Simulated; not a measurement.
**Stability checks on a candidate for ZnO**

The structure comes from a generated guess, relaxed at this level; another structure or a mixture of phases may lie lower.

Level of theory: DFT PBE, scalar-relativistic, plane waves, PAW. Settings of the last relaxation (8-atom cell): 420 eV, 12×12×4 k points, Gaussian smearing of 0.02 eV, no spin polarisation.

```xyz
8
Lattice="3.2718 0.0000 0.0000 -1.6359 2.8335 0.0000 0.0000 0.0000 10.6300" Properties=species:S:1:pos:R:3 pbc="T T T"
Zn    1.6359    0.9445    8.9728
Zn    0.0000    1.8890    3.6578
Zn    0.0000    0.0000    6.3175
Zn    0.0000    0.0000    1.0025
O     1.6359    0.9445    6.9724
O     0.0000    1.8890    1.6574
O     0.0000    0.0000    4.3123
O     0.0000    0.0000    9.6273
```

Formation energies are uncorrected and refer to the elements' standard structures at the same level (O₂ as a molecule).

Task: These tests were run: energy against the elements; random kick, then relaxation without symmetry; phonons on a 3×3×1 q mesh; elastic tensor. What do they show?

Result:

```json
{"test": "energy against the elements", "result": "−1.420 eV/atom"}
{"test": "random kick, then relaxation without symmetry", "result": "returns"}
{"test": "phonons on a 3×3×1 q mesh", "result": "no imaginary mode on the mesh"}
{"test": "elastic tensor", "result": "least eigenvalue 36 GPa"}
```

It fails none of these tests. Whether a mixture of other phases lies lower isn't tested here.

The kick test ran on a coarse mesh. The run for the phonons used a 12×12×4 k mesh. The run for the elastic tensor used a 12×12×4 k mesh.

Wall times, where recorded: PBE single point (8 atoms), 0.69 s; PBE cell relaxation (8 atoms), 5.2 s; PBE elastic-constant run (8 atoms), 5.5 min; PBE phonon run, 9.7 min. They ran on 4 threads of AMD EPYC 9R45 (Zen 5). Launch command: `dft run input.yaml --threads 4 --pin off --max-ram 8192MiB --backend cpu --events-out ev --progress --plain --runs-dir out`. This isn't a like-for-like benchmark. The hosts were shared with other jobs. The program was a development build.
